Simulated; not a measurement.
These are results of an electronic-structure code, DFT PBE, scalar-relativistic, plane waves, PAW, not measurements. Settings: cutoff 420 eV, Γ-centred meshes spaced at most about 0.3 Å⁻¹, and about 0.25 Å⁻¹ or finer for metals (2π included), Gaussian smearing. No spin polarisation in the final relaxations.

All energies are static (0 K, no zero-point motion). All come from trial cells, and lower structures may exist.

Task: These unrelaxed guesses for Hf3SnSe8 are each relaxed within their symmetry. Order them by the energy at which they end, lowest first.
A.

```cif
data_structure
_symmetry_space_group_name_H-M 'P-3m1'
_symmetry_Int_Tables_number 164
_cell_length_a 3.8285
_cell_length_b 3.8285
_cell_length_c 24.6609
_cell_angle_alpha 90.000
_cell_angle_beta 90.000
_cell_angle_gamma 120.000
_cell_volume 313.04
loop_
_atom_site_label
_atom_site_type_symbol
_atom_site_symmetry_multiplicity
_atom_site_Wyckoff_symbol
_atom_site_fract_x
_atom_site_fract_y
_atom_site_fract_z
_atom_site_occupancy
Hf1 Hf 2 c 0.00000 0.00000 0.75000 1
Hf2 Hf 1 a 0.00000 0.00000 0.00000 1
Sn1 Sn 1 b 0.00000 0.00000 0.50000 1
Se1 Se 2 d 0.33333 0.66667 0.81250 1
Se2 Se 2 d 0.33333 0.66667 0.06250 1
Se3 Se 2 d 0.33333 0.66667 0.31250 1
Se4 Se 2 d 0.33333 0.66667 0.56250 1
```

B.

```cif
data_structure
_symmetry_space_group_name_H-M 'P-3m1'
_symmetry_Int_Tables_number 164
_cell_length_a 7.6575
_cell_length_b 7.6575
_cell_length_c 6.1645
_cell_angle_alpha 90.000
_cell_angle_beta 90.000
_cell_angle_gamma 120.000
_cell_volume 313.04
loop_
_atom_site_label
_atom_site_type_symbol
_atom_site_symmetry_multiplicity
_atom_site_Wyckoff_symbol
_atom_site_fract_x
_atom_site_fract_y
_atom_site_fract_z
_atom_site_occupancy
Hf1 Hf 3 e 0.50000 0.00000 0.00000 1
Sn1 Sn 1 a 0.00000 0.00000 0.00000 1
Se1 Se 2 d 0.66667 0.33333 0.24900 1
Se2 Se 6 i 0.66667 0.83333 0.24900 1
```

Result: A (ends in P-3m1, 0 meV/atom), B (ends in P-3m1, 36 meV/atom).

No dispersion correction is applied, so the spacing and binding between layers, chains or molecules are poorly described (P-3m1 at 29.3 Å³/atom, P-3m1 at 30.0 Å³/atom), and this can change margins and order among such cells. Spin–orbit coupling, which can matter for Hf, is left out. Cells relaxed within their symmetry can be saddle points. Some structure types and database cells were kept out of the candidates from the start, so a known form may be missing.

Timing: of two of the runs behind this (PBE cell relaxation; inputs of 12 atoms), the shorter took 1.9 min of wall time and the longer 8.8 min, on one thread of Intel Xeon 6975P-C (Granite Rapids). Launch command: `dft run input.yaml --threads 1 --pin off --max-ram 2560MiB --backend cpu --events-out ev --progress --plain --runs-dir out`. The hosts were shared with other jobs. The program was a development build.
